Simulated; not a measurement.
A trial cell of In2S, before relaxation:

```
In S
1.0
     0.00000    4.88938    3.77922
     3.86677    0.00000    3.77922
     3.86677    4.88938    0.00000
In S
4 2
Cartesian
  4.0184 7.4994 4.7756
  3.7151 2.2794 4.7756
  5.6485 5.0547 2.8860
  2.0850 4.7241 2.8860
  5.8002 7.3341 6.0246
  3.8668 4.8894 4.1350
```

Level of theory: DFT PBE, scalar-relativistic, plane waves, PAW. Cutoff 420 eV, Gaussian smearing, Γ-centred meshes. Cell and atoms relax first on a coarse mesh, the cell is then made exact in the group found at 0.06 to 0.08 Å, and last on a converged mesh; the steps can't lower the symmetry of their start. No spin polarisation.

A guess keeps its type if space group and coordination stay and the shape of the cell changes little (axis ratios within about 15 %, angles within 6°); the volume may change.

Task: Does it keep its structure type, or change into something else?

Result: It doesn't keep its type. The symmetry goes from Fdd2 (No. 43) to I-42d (No. 122). The volume per atom grows by 15.3 %, from 23.8 to 27.5 Å³. The shortest distance goes from 2.18 Å (In–S) to 2.71 Å (In–S). Counting neighbours within 15 % of an atom's shortest distance, the start has In 1, S 2 and the end In 2, S 4. In detail, at the end In has 2 S at 2.71 Å; S is surrounded by 4 In at 2.71 Å.

```
CELL_PARAMETERS angstrom
-3.02291 3.02291 4.50857
3.02291 -3.02291 4.50857
3.02291 3.02291 -4.50857
ATOMIC_POSITIONS crystal
In 0.87500 0.44641 0.07141
In 0.37500 0.80359 0.92859
In 0.55359 0.62500 0.42859
In 0.19641 0.12500 0.57141
S 0.75000 0.25000 0.50000
S 0.00000 0.00000 0.00000
```

The last run used a 6×6×6 mesh for its 6-atom cell and Gaussian smearing of 0.10 eV. A structure relaxed within its symmetry needn't be a true minimum.

Run times: of two of the runs behind this (PBE cell relaxation; inputs of 6 atoms), the shorter needed 31 s of wall time and the longer 2.4 min, on one thread of Intel Xeon Platinum 8259CL (Skylake/Cascade Lake). Launch command: `dft run input.yaml --threads 1 --pin off --max-ram 2560MiB --backend cpu --events-out ev --progress --plain --runs-dir out`. The hosts were shared with other jobs. The program was a development build.
